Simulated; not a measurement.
# Honeycomb AsSb monolayer in a perpendicular field, part 2 of 4

Wanted: the out-of-plane response of the honeycomb AsSb monolayer. A positive field points along +c.

Plane-wave DFT, PBE-D3(BJ), built-in PAW (the session's first sound run).

So far. Step 2 (Relaxing the slab): The lattice constant a goes from 3.860 to 3.823 Å.

## 3. Atoms held, field 0, start network

A sawtooth potential applies the field, turning back in the middle of the vacuum. With the dipole correction the typed value is the field outside the slab. The induced dipole is small, so the SCF threshold is tight.

The cell differs from the one that the last finished run ended in (c 34.020 → 19.520 Å).

Contents of input.yaml:

```yaml
crystal:
  lattice:
    - [3.8225458115, 0.0, 0.0]
    - [-1.9112729057, 3.3104217799, 0.0]
    - [0.0, 0.0, 19.5198501215]
  atoms:
    - { symbol: Sb, position: [0.6666666667, 0.3333333333, 0.461069114] }
    - { symbol: As, position: [0.3333333333, 0.6666666667, 0.538930886] }
kpoints:
  mp_grid: { grid: [12, 12, 1] }
  band_path:
    path: [[0, 0, 0], [0.5, 0, 0], [0.33333333, 0.33333333, 0], [0, 0, 0]]
    npoints: 16
hamiltonian:
  xc: pbe
  dispersion: d3bj
scf:
  occupations: { method: fermi_dirac, width: 0.02585 }
  convergence: { dr2_threshold: 1.0e-10 }
efield:
  axis: 3
  dipole_correction: true
  ramp_position: 0.97
  ramp_width: 0.06
  amplitude: 0
output:
  dos: { projected: true, e_range: [-6, 5] }
  bader: true
  write_potential: true
  write_density: true
  volumetric_format: npy
  elf: true
```

Run with:

```bash
> dft run input.yaml --threads 2 --pin off --max-ram 3072MiB --backend cpu --events-out ev --progress --plain --runs-dir out
```

Numbers of over 12 decimals in the logs are rounded to 6 here.

Log:

```text
[...]
Crystal: 2 atoms, lattice volume = 247.009 Å³
Basis set: ecut = 420 eV, 4829 PW (Γ)
Bands: 19, of which v1, the nominal top of the filled ones, is band 15 counted from 1 (14 counted from 0)
Symmetry: 6 space group operations
[...]
k-points: 19 of 144 (time reversal used)
[...]
SCF iter   1: F=—  HF=-11340.987638 eV  |F-HF|=—  |Δ(HF+E_count)|=         —  Δρ=1.49e-3  dr2=4.69e-2  ethr=1.77e-3  p=-0.046 e·Å  D=-3.35e-2 V/Å  ΔV_dip=0.65 eV  dr2_dipole=1.05e-2  V_vac-E_F(+/−)=4.74/4.09 eV  ⟨swp⟩=7.8  Hψ=2182  notcnv=0
efield: sawtooth ramp at fractional position 0.9700 (set: `efield.ramp_position`, or a place that a band, a saddle search or an elastic batch's reference lends), width 0.0600; the density the first Hamiltonian is built on has a dipole p = -0.046 e·Å; the dipole correction subtracts the counter field D = -3.35e-2 V/Å, which shifts the + side's vacuum level by +0.65 eV against the − side's; the planar-averaged density in the ramp window peaks in size at 4.9e-6 e/Å³
[...]
SCF iter   2: F=—  HF=-11341.049494 eV  |F-HF|=—  |Δ(HF+E_count)|=   6.19e-2  Δρ=4.45e-3  dr2=4.91e-1  ethr=1.56e-4  p=0.039 e·Å  D=2.85e-2 V/Å  ΔV_dip=-0.56 eV  dr2_dipole=1.07e-1  V_vac-E_F(+/−)=4.16/4.72 eV  ⟨swp⟩=4.3  Hψ=887  notcnv=0
[...]
SCF iter  10: F=-11340.983260 eV  HF=-11340.983260 eV  |F-HF|=4.18e-11  |Δ(HF+E_count)|=  5.82e-11  Δρ=8.61e-8  dr2=2.87e-11  ethr=1.00e-12  p=-0.024 e·Å  D=-1.78e-2 V/Å  ΔV_dip=0.35 eV  dr2_dipole=2.73e-13  V_vac-E_F(+/−)=4.52/4.18 eV  ⟨swp⟩=4.8  Hψ=1261  notcnv=0
SCF 1 converged in 10 iterations: F = -11340.983260 eV  dr2 = 2.87e-11
[...]
NSCF: frozen V_eff on 49 k-points
efield: sawtooth ramp at fractional position 0.9700 (kept from the solve that this one continues, or follows in the run), width 0.0600; the density the first Hamiltonian is built on has a dipole p = -0.024 e·Å; the dipole correction subtracts the counter field D = -1.78e-2 V/Å, which shifts the + side's vacuum level by +0.35 eV against the − side's; the planar-averaged density in the ramp window peaks in size at 1.1e-7 e/Å³
[...]
SCF converged after 10 iterations
Free energy (F): -11340.983260 eV
[...]
Internal energy: -11340.983260 eV  (E = F + TS)
E sigma→0 (E₀):  -11340.983260 eV
Fermi energy:    -1.297992 eV
Dipole field:    D = -0.017815 V/Å  (p = -0.024319 e·Å, saw-weighted, corrected)
Work function:   Φ+ = 4.5246 eV   Φ− = 4.1768 eV
Levels:          The Fermi level and band energies are counted from a zero that moves with the ramp; work functions are not
[...]
--- Band table (eV; the first three rows and the last of 19) ---
  k-point 0: bands = [... 11 lower, -8.8232, -2.6997, -1.9850, -1.9850, -0.1624, 1.3442, 1.3442, 2.4382]
  k-point 1: bands = [... 11 lower, -8.8076, -2.7781, -2.6540, -2.1662, 0.3894, 1.1738, 1.5144, 2.5577]
  k-point 2: bands = [... 11 lower, -8.7978, -3.9741, -2.5752, -2.5664, 0.1041, 1.6716, 1.8414, 2.8795]
  k-point 18: bands = [... 11 lower, -10.4902, -5.9726, -4.1244, -3.7561, -0.3819, 1.6785, 2.3918, 5.3165]
--- Bader charges: 2 sites ---
  site symbol  charge [e]  shift [e]
     0     Sb      0.3107     0.0001
     1     As     -0.3107     0.0001
  estimated error of the sums over rays = 3.8e-4 e
```

Run time: 18 s. Hardware: 2 threads of Arm Neoverse V1, shared host; peak memory 0.47 GiB.

In the SCF lines HF is the Harris–Foulkes energy and dr2 the Hartree energy of the density residual, in eV; the loop may stop once dr2 is under the threshold and the program's other checks hold. Hψ counts applications of the Hamiltonian.

This step gave:

- gap on the k-mesh: 1.402 eV
- dipole along the normal: -0.02432 e·Å
- gap along the path: 1.397 eV
- smallest direct gap along the path: 1.823 eV
- step between the vacuum levels: 0.3477 eV
- ionisation energy, upper face: 5.212 eV
- electron affinity, upper face: 3.814 eV
- ionisation energy, lower face: 4.864 eV
- gap, the smaller of path and mesh: 1.397 eV

Running mean over a fixed 2.7 Å (it still follows the layers) of the planar mean; the ramp of the sawtooth is left out. Electron's electrostatic potential energy less the Fermi level against z:

z (Å), electron's electrostatic potential energy less the Fermi level (eV) and a bar from the least value:
```
     2.89       4.18 #############################
     3.33       4.18 #############################
     3.61       4.18 #############################
     4.05       4.18 #############################
     4.34       4.18 #############################
     4.77       4.17 #############################
     5.06       4.17 #############################
     5.49       4.15 #############################
     5.93       4.09 #############################
     6.22       4.00 ############################
     6.65       3.62 ###########################
     6.94       3.03 #########################
     7.37       1.57 ####################
     7.66       0.40 #################
     8.10      -1.35 ###########
     8.53      -2.95 ######
     8.82      -3.80 ###
     9.25      -4.54 #
     9.54      -4.72 
     9.98      -4.26 #
    10.27      -3.38 ####
    10.70      -1.70 ##########
    10.99      -0.56 ##############
    11.42       1.04 ###################
    11.86       2.21 ######################
    12.15       2.84 #########################
    12.58       3.79 ############################
    12.87       4.20 #############################
    13.30       4.42 ##############################
    13.59       4.48 ##############################
    14.03       4.51 ##############################
    14.46       4.52 ##############################
    14.75       4.52 ##############################
    15.18       4.52 ##############################
    15.47       4.52 ##############################
    15.91       4.52 ##############################
    16.19       4.52 ##############################
    16.63       4.52 ##############################
```

The density of states has structure finer than the step of the table below, so its rows give means over 0.25 eV, whole bins alone (the curve runs from -6 to 2.71 eV). Peaks (eV: height): -4.070: 13.6, -3.080: 3.31, -2.220: 4.42, -1.260: 8.15, 1.470: 3.27, 2.380: 3.58.

Density of states against energy, zero at the Fermi level of the run, which the smearing sets inside the gap; means over each step:

```csv
energy (eV),density of states (states/eV a cell)
-5.00,0
-4.75,0.0222
-4.50,0.534
-4.25,0.793
-4.00,4.16
-3.75,1.01
-3.50,0.664
-3.25,1.55
-3.00,1.79
-2.75,1.18
-2.50,1.39
-2.25,2.48
-2.00,1.99
-1.75,1.67
-1.50,1.79
-1.25,3.24
-1.00,0.346
-0.75,0.179
-0.50,0
-0.25,0
0.00,0
0.25,0
0.50,0
0.75,0.302
1.00,1.56
1.25,2.30
1.50,2.82
1.75,0.920
2.00,0.126
2.25,1.09
2.50,3.26
```

Projected DOS per atom over height of the atomic layer and energy from the Fermi level. Layers: Sb As from below.

Ten even steps from '_' (0.00 states/eV) to '@' (1.60 states/eV), each cell a mean:
```
@@##
....
----
##%%
----
____
____
____
____
..::
##%%
++++
****
--==
==++
::--
====
++++
____
____
____
____
```
Columns: height of the atomic layer (Å) from 9 to 10.5; rows upwards: energy from the Fermi level (eV) from -5.96 to 2.68.

Electronic bands along the path, in eV, zero at the Fermi level of the run, which the smearing sets inside the gap:

```csv
point,band 12,band 13,band 14,band 15,band 16,band 17,band 18,band 19
Γ,-7.53,-1.40,-0.69,-0.69,1.14,2.64,2.64,3.74
halfway,-7.62,-3.63,-1.72,-1.26,0.86,3.16,3.36,4.50
M,-8.93,-3.97,-2.39,-2.27,1.05,2.10,3.37,4.90
halfway,-8.99,-4.18,-3.03,-2.25,1.47,2.67,3.02,5.41
K,-9.19,-4.67,-2.83,-2.46,0.92,2.98,3.69,6.61
halfway,-7.74,-3.65,-2.73,-1.24,1.73,2.48,3.52,4.82
Γ,-7.53,-1.40,-0.69,-0.69,1.14,2.64,2.64,3.74
```

The electronic bands as a text plot (rows in eV, shown from -8.7 to 3.7 only):

```
    3.5 |+       +++++++++++++++     ++++++++   ++++++++++      +
    3.0 |  +++++++++++          +++++++++++++             +++++
    2.4 |++++++       ++++++     +++         ++++++++++++++++++++
    1.9 |   +++             +++++               +++++++++++++
    1.4 | ++   ++              +++++++       +++             +++
    0.9 |+       ++++++++++++++       +++++++                   +
    0.4 |
   -0.1 |
   -0.7 |****                                                ****
   -1.2 |************                              **************
   -1.7 |   *    ********                      ****      *  *
   -2.2 |    **      **************************       *** **
   -2.7 |      **              ****   ******        **   *
   -3.3 |        **                ***      **** ***  ***
   -3.8 |          ***      ******              ******
   -4.3 |             ******      *****     ****
   -4.8 |                              *****
   -5.3 |
   -5.8 |
   -6.4 |
   -6.9 |
   -7.4 |***********                                  ***********
   -7.9 |           ****                         *****
   -8.4 |               **                     **
         Γ                   M           K                      Γ
```

Valence density in the ca plane at fractional y = 0.333, with atoms of Sb within 0.2 Å of it. It is the smooth field of the valence electrons, not physical close to the nuclei.

Values in units of 1e0 e/Å³, 6 rows by 16 columns, each cell a mean:
```
0.0 0.0 0.0 0.0 0.0 0.0 0.3 1.1 0.3 0.1 0.0 0.0 0.0 0.0 0.0 0.0
0.0 0.0 0.0 0.0 0.0 0.0 1.2 9.9 0.7 0.1 0.0 0.0 0.0 0.0 0.0 0.0
0.0 0.0 0.0 0.0 0.0 0.0 0.9 6.4 0.5 0.1 0.0 0.0 0.0 0.0 0.0 0.0
0.0 0.0 0.0 0.0 0.0 0.0 0.2 0.5 0.3 0.1 0.0 0.0 0.0 0.0 0.0 0.0
0.0 0.0 0.0 0.0 0.0 0.0 0.0 0.1 0.3 0.2 0.0 0.0 0.0 0.0 0.0 0.0
0.0 0.0 0.0 0.0 0.0 0.0 0.1 0.2 0.3 0.2 0.0 0.0 0.0 0.0 0.0 0.0
```
Columns run along c (16.0 Å, from fractional 0.09 to 0.91 of the cell), rows up along a (3.8 Å). Atoms in or near the plane, at fractional coordinates: Sb at (0.46, 0.67).

Electrostatic potential energy in the ca plane at fractional y = 0.333, with atoms of Sb within 0.2 Å of it. With pseudopotentials it is smooth inside the atoms' cores, unlike the true potential.

Values in eV, 6 rows by 16 columns, each cell a mean:
```
  3   3   3   3   3   2  -6 -20  -6   1   3   3   3   3   3   3
  3   3   3   3   3   2 -15 -27 -13   2   3   3   3   3   3   3
  3   3   3   3   3   2 -13 -27 -12   2   3   3   3   3   3   3
  3   3   3   3   3   2  -3 -13  -4   1   3   3   3   3   3   3
  3   3   3   3   3   3   1   0  -3  -2   2   3   3   3   3   3
  3   3   3   3   3   3   1  -2  -3  -1   3   3   3   3   3   3
```
Columns run along c (16.0 Å, from fractional 0.09 to 0.91 of the cell; values clipped at the 3rd and 97th percentile), rows up along a (3.8 Å). Atoms in or near the plane, at fractional coordinates: Sb at (0.46, 0.67).

ELF in the ca plane at fractional y = 0.333, with atoms of Sb within 0.2 Å of it. It is the smooth field of the valence electrons, not physical close to the nuclei.

Ten even steps from '0' (0.00) to '9' (0.86), each cell a mean:
```
00000000000002468865445654321000000000000000
00000000000024799853123442100000000000000000
00000000000136899730002331000000000000000000
00000000000136899730002331000000000000000000
00000000000025799852123442100000000000000000
00000000000002478864445654321000000000000000
00000000000000124555456666653200000000000000
00000000000000000112345667775310000000000000
00000000000000000011245667775310000000000000
00000000000000123454456666654210000000000000
```
Columns run along c (16.0 Å, from fractional 0.09 to 0.91 of the cell), rows up along a (3.8 Å). Atoms in or near the plane, at fractional coordinates: Sb at (0.46, 0.67).

The gap is 1.40 eV, with the valence edge 5.21 eV and the conduction edge 3.81 eV under the upper vacuum level. Spin-orbit coupling, left out in this run, matters for the bands of elements this heavy.

## 4. Single point, field 0.1 V/Å

input.yaml, as its differences from that of step 3:

```diff
@@ -22,8 +22,6 @@
   dipole_correction: true
-  ramp_position: 0.97
-  ramp_width: 0.06
-  amplitude: 0
+  ramp_position: 0.9431
+  ramp_width: 0.1035
+  amplitude: 0.1
 output:
-  dos: { projected: true, e_range: [-6, 5] }
-  bader: true
   write_potential: true
@@ -31,2 +29 @@
   volumetric_format: npy
-  elf: true
```

Log:

```text
[...]
Crystal: 2 atoms, lattice volume = 247.009 Å³
Basis set: ecut = 420 eV, 4829 PW (Γ)
Bands: 19, of which v1, the nominal top of the filled ones, is band 15 counted from 1 (14 counted from 0)
Symmetry: 6 space group operations
[...]
k-points: 19 of 144 (time reversal used)
[...]
--- Band table (eV; the first three rows and the last of 19) ---
  k-point 0: bands = [... 11 lower, -8.8248, -2.7014, -1.9850, -1.9850, -0.1641, 1.3433, 1.3433, 2.1989]
  k-point 1: bands = [... 11 lower, -8.8091, -2.7806, -2.6531, -2.1663, 0.3856, 1.1725, 1.5134, 2.3172]
  k-point 2: bands = [... 11 lower, -8.7994, -3.9743, -2.5752, -2.5677, 0.1029, 1.6545, 1.8403, 2.6564]
  k-point 18: bands = [... 11 lower, -10.4915, -5.9730, -4.1207, -3.7614, -0.3835, 1.6749, 2.3885, 5.2906]
[key lines of the parts left out:]
SCF converged after 11 iterations
Free energy (F): -11340.982325 eV
Fermi energy:    -1.297909 eV
Dipole field:    D = 0.004117 V/Å  (p = 0.005620 e·Å, saw-weighted, corrected)
```

Elapsed: 9.8 s, on 2 threads; peak memory 0.47 GiB.

The dipole is 0.00562 e·Å, 0.0299 e·Å from its value without field, and the gap 1.397 eV.

## 5. Single point, field -0.1 V/Å

input.yaml, as its differences from that of step 4:

```diff
@@ -24,3 +24,3 @@
   ramp_width: 0.1035
-  amplitude: 0.1
+  amplitude: -0.1
 output:
```

Log:

```text
[...]
Crystal: 2 atoms, lattice volume = 247.009 Å³
Basis set: ecut = 420 eV, 4829 PW (Γ)
Bands: 19, of which v1, the nominal top of the filled ones, is band 15 counted from 1 (14 counted from 0)
Symmetry: 6 space group operations
[...]
k-points: 19 of 144 (time reversal used)
[...]
--- Band table (eV; the first three rows and the last of 19) ---
  k-point 0: bands = [... 11 lower, -8.8195, -2.6963, -1.9830, -1.9830, -0.1594, 1.3472, 1.3472, 2.5249]
  k-point 1: bands = [... 11 lower, -8.8039, -2.7743, -2.6527, -2.1642, 0.3939, 1.1762, 1.5175, 2.6436]
  k-point 2: bands = [... 11 lower, -8.7943, -3.9719, -2.5731, -2.5633, 0.1068, 1.6829, 1.8446, 2.9221]
  k-point 18: bands = [... 11 lower, -10.4868, -5.9703, -4.1261, -3.7488, -0.3783, 1.6838, 2.3965, 5.3316]
[key lines of the parts left out:]
SCF converged after 11 iterations
Free energy (F): -11340.987187 eV
Fermi energy:    -1.296203 eV
Dipole field:    D = -0.039724 V/Å  (p = -0.054225 e·Å, saw-weighted, corrected)
```

The job ended after 9.9 s (2 threads; peak memory 0.46 GiB; 20 s of CPU time).

The dipole is -0.0542 e·Å, -0.0299 e·Å from its value without field, and the gap 1.397 eV.

## 6. Atoms held, field 0.5 V/Å

input.yaml, as its differences from that of step 5:

```diff
@@ -22,5 +22,5 @@
   dipole_correction: true
-  ramp_position: 0.9431
-  ramp_width: 0.1035
-  amplitude: -0.1
+  ramp_position: 0.8595
+  ramp_width: 0.2708
+  amplitude: 0.5
 output:
```

Log:

```text
[...]
Crystal: 2 atoms, lattice volume = 247.009 Å³
Basis set: ecut = 420 eV, 4829 PW (Γ)
Bands: 19, of which v1, the nominal top of the filled ones, is band 15 counted from 1 (14 counted from 0)
Symmetry: 6 space group operations
[...]
k-points: 19 of 144 (time reversal used)
[...]
--- Band table (eV; the first three rows and the last of 19) ---
  k-point 0: bands = [... 11 lower, -8.8548, -2.7365, -2.0092, -2.0092, -0.2053, 1.0949, 1.3155, 1.3155]
  k-point 1: bands = [... 11 lower, -8.8392, -2.8199, -2.6713, -2.1906, 0.3245, 1.0826, 1.2841, 1.4855]
  k-point 2: bands = [... 11 lower, -8.8292, -3.9999, -2.5997, -2.5985, 0.0688, 1.2980, 1.8120, 1.8363]
  k-point 18: bands = [... 11 lower, -10.5211, -5.9982, -4.1297, -3.8054, -0.4138, 1.6339, 2.3461, 5.0004]
[key lines of the parts left out:]
SCF converged after 11 iterations
Free energy (F): -11341.008633 eV
Fermi energy:    -1.323005 eV
Dipole field:    D = 0.092479 V/Å  (p = 0.126240 e·Å, saw-weighted, corrected)
```

Elapsed: 10 s, on 2 threads; peak memory 0.47 GiB; 21 s of CPU time.

The dipole is 0.126 e·Å, 0.151 e·Å from its value without field, and the gap 1.395 eV.

## 7. Atoms held, field -0.3 V/Å

input.yaml, as its differences from that of step 6:

```diff
@@ -22,6 +22,8 @@
   dipole_correction: true
-  ramp_position: 0.8595
-  ramp_width: 0.2708
-  amplitude: 0.5
+  ramp_position: 0.9395
+  ramp_width: 0.1108
+  amplitude: -0.3
 output:
+  dos: { projected: true, e_range: [-6, 5] }
+  bader: true
   write_potential: true
@@ -29 +31,2 @@
   volumetric_format: npy
+  elf: true
```

Log:

```text
[...]
Crystal: 2 atoms, lattice volume = 247.009 Å³
Basis set: ecut = 420 eV, 4829 PW (Γ)
Bands: 19, of which v1, the nominal top of the filled ones, is band 15 counted from 1 (14 counted from 0)
Symmetry: 6 space group operations
[...]
k-points: 19 of 144 (time reversal used)
[...]
k-point 1: bands = [... 11 lower, -8.8046, -2.7767, -2.6572, -2.1683, 0.3915, 1.1689, 1.5156, 2.0476]
  k-point 2: bands = [... 11 lower, -8.7951, -3.9760, -2.5771, -2.5656, 0.1030, 1.6734, 1.8429, 2.3519]
  k-point 18: bands = [... 11 lower, -10.4882, -5.9737, -4.1374, -3.7422, -0.3792, 1.6856, 2.3965, 5.3130]
--- Bader charges: 2 sites ---
  site symbol  charge [e]  shift [e]
     0     Sb      0.3372     0.0001
     1     As     -0.3372     0.0001
  estimated error of the sums over rays = 3.8e-4 e
[key lines of the parts left out:]
SCF converged after 11 iterations
Free energy (F): -11341.004012 eV
Fermi energy:    -1.301104 eV
Dipole field:    D = -0.083539 V/Å  (p = -0.114036 e·Å, saw-weighted, corrected)
```

Run time: 19 s. Hardware: 2 threads; peak memory 0.48 GiB.

The dipole is -0.114 e·Å, -0.0897 e·Å from its value without field, and the gap 1.396 eV.

## 8. Response, atoms held

This step: plane-wave DFT, PBE-D3(BJ), built-in PAW; response to a field along the normal, atoms held.

The dipoles give the slope, and the difference of two potentials shows where the field is screened.

This step gave:

```yaml
equivalent_conductor_thickness_p_eps_0ae: 4.279 Å
distance_between_the_outer_atoms: 1.520 Å
```

Dipole of the cell against applied field:

```csv
applied field (V/Å),dipole of the cell (e·Å)
-0.300,-0.114
-0.100,-0.0542
0.000,-0.0243
0.100,0.00562
0.500,0.126
```

Local field over the applied field, running mean. From the potentials at -0.1 and 0.1 V/Å; running mean over 2.5 Å. Table of local field over applied field by z:

```csv
z (Å),local field over applied field
4.05,0.998
4.48,0.995
4.77,0.991
5.21,0.979
5.64,0.956
6.07,0.909
6.36,0.858
6.80,0.748
7.23,0.608
7.66,0.459
7.95,0.358
8.39,0.216
8.82,0.103
9.11,0.0544
9.54,0.0226
9.98,0.0301
10.41,0.0836
10.70,0.150
11.13,0.284
11.57,0.438
11.86,0.543
12.29,0.693
12.72,0.821
13.16,0.908
13.45,0.943
13.88,0.974
14.31,0.989
14.75,0.995
15.04,0.997
15.47,0.999
```

Electrons, planar mean, per unit field. The induced electron density by z:

```csv
z (Å),induced electron density (e/Å³ per V/Å)
4.05,1.0e-5
4.48,2.5e-5
4.77,4.4e-5
5.21,1.0e-4
5.64,2.2e-4
6.07,4.8e-4
6.36,7.6e-4
6.80,0.00148
7.23,0.00252
7.66,0.00325
7.95,0.00287
8.39,0.00105
8.82,9.5e-4
9.11,8.5e-4
9.54,3.4e-4
9.98,-4.4e-4
10.41,-8.4e-4
10.70,-0.00118
11.13,-0.00214
11.57,-0.00340
11.86,-0.00306
12.29,-0.00192
12.72,-1.0e-3
13.16,-4.8e-4
13.45,-2.8e-4
13.88,-1.3e-4
14.31,-5.3e-5
14.75,-2.2e-5
15.04,-1.2e-5
15.47,-4.7e-6
```

The smaller of the gaps on the path and on the k-mesh, counted as 0 under 0.03 eV. The gap stays at 1.40 eV for applied field from -0.3 to 0.5 V/Å.

By hand: between -0.1 and 0.1 V/Å the dipole changes by 0.05985 e·Å, a slope of 0.2992 e·Å²/V. A perfect conductor of thickness t has p = ε₀AEt, so t = 180.95 × 0.2992 / 12.654 = 4.28 Å (e/ε₀ = 180.95 V·Å, A in Å²).

The induced dipole is that of a conductor 4.28 Å thick.

[end of part 2 of 4]

[Logs are printed without paths, hosts, clocks, repeated set-up lines and the standing remarks that a program may print on its own settings, such as how far it seeks lower states.]

[Hosts, paths, dates, database ids (printed as entryN), source tags and the programs' standing remarks are cut or masked in the printed files.]

[Maps of the electrostatic potential energy from the program leave out the sawtooth potential of an applied field or a dipole correction, so their vacuum need not be flat; planar profiles and work functions include it.]

[The density of states shown here was stored with 400 of the rows of the run's finer table, so its peaks can read low, often by over a quarter, or be missed, and its means over a window can be off by a tenth or more.]
